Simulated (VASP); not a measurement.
Set up this calculation in VASP 6.6.1, as the native input.

```yaml
Task: single point
Functional: PBE
Potentials_or_basis: VASP PAW PBE potentials, release 64 (Mo_sv, Se)
Cutoff: 520 eV
k_mesh: 2 × 2 × 1
Occupations: fermi-dirac, width 0.05 eV
Spin: no spin polarisation
Dipole_correction: no
Further_INCAR_settings: ALGO = Fast; EDIFF = 1e-06; NBANDS = 67
```

The structure of Mo4Se9 lies in POSCAR:

```
Mo4Se9
1.0
    6.6400000000      0.0000000000      0.0000000000
   -3.3200000000      5.7504090000      0.0000000000
    0.0000000000      0.0000000000     15.1500000000
Mo Se
4 9
Direct
    0.0122246013      0.0220648653      0.1663986799
    0.0090166478      0.5186890185      0.1661489109
    0.5091026909      0.0219457433      0.1665036304
    0.5099121599      0.5208219102      0.1669935314
    0.3436176225      0.1880741005      0.2769847525
    0.3450496359      0.1904821031      0.0559840924
    0.3369305031      0.6921170303      0.2778416502
    0.3429553794      0.6873984094      0.0568127393
    0.8435851820      0.1877056049      0.2768644884
    0.8425593278      0.1858819086      0.0559252145
    0.8537022582      0.6919415645      0.2774341914
    0.8437263159      0.6873276318      0.0567651485
    0.1165203260     -0.2659346492      0.4171648185
```

The cell was built by a generator and needn't be a form met in nature.

These files were run (other wordings do the same):

INCAR

```
PREC = Accurate ; ENCUT = 520
EDIFF = 1E-6 ; ISMEAR = -1
SIGMA = 0.05 ; LREAL = False
LASPH = True ; NELM = 80
ALGO = Fast ; ISIF = 2
LWAVE = False ; LCHARG = False
GGA = PE ; NBANDS = 67
```

KPOINTS

```
regular mesh
0
Gamma
  2 2 1
```

Potentials or basis: VASP PAW PBE potentials, release 64 (Mo_sv, Se).

Run with:

```bash
$ cat potpaw_PBE.64/Mo_sv/POTCAR potpaw_PBE.64/Se/POTCAR > POTCAR
$ mpirun -np 1 vasp_std > vasp.out
```

It gave:

```yaml
Largest_force: 0.056 eV/Å
Band_gap_on_the_k_mesh: none (metal or under the smearing width)
```

Caveat: the k mesh is coarse (spacing up to 0.55 Å⁻¹), so the values aren't converged.

Wall time 7.6 min on 1 thread of Intel(R) Xeon(R) Platinum 8559C (Emerald Rapids), on a shared host, peak memory 0.66 GiB.
